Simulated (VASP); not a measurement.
# Zr: self-consistent run

Zr, I4/mmm (no. 139), 1 atom in the cell. PBE; PAW potentials Zr_sv (PBE set).

What the run is for: stress.

## Input

INCAR:
```
GGA = PE ; ISMEAR = 1
SIGMA = 0.05 ; LWAVE = F
LCHARG = F ; ISIF = 2
PREC = Accurate ; LASPH = T
LREAL = F ; ALGO = Normal
EDIFF = 1E-8 ; NELM = 120
GGA_COMPAT = F ; ENCUT = 600
NBANDS = 24 ; ADDGRID = F
```

KPOINTS:
```
Automatic mesh
0
Gamma
  20 20 20
  0 0 0
```

POSCAR:
```
Zr
1.0
   -1.8100000000      1.8100000000      1.8281000000
    1.8100000000     -1.8100000000      1.8281000000
    1.8100000000      1.8100000000     -1.8281000000
Zr
1
Direct
    0.0000000000      0.0000000000      0.0000000000
```

Commands:
```
cat potpaw_PBE.64/Zr_sv/POTCAR > POTCAR
mpirun -np 1 vasp_std > vasp.out
```

## Result

- Pressure (GPa): -4.03
- Gap on the mesh (eV): 0.000
- Fermi level (eV): 8.405

VASP 6.6.1 took 388 s on 1 core (Intel Xeon Platinum 8375C @ 2.90GHz (Ice Lake)), a shared host.
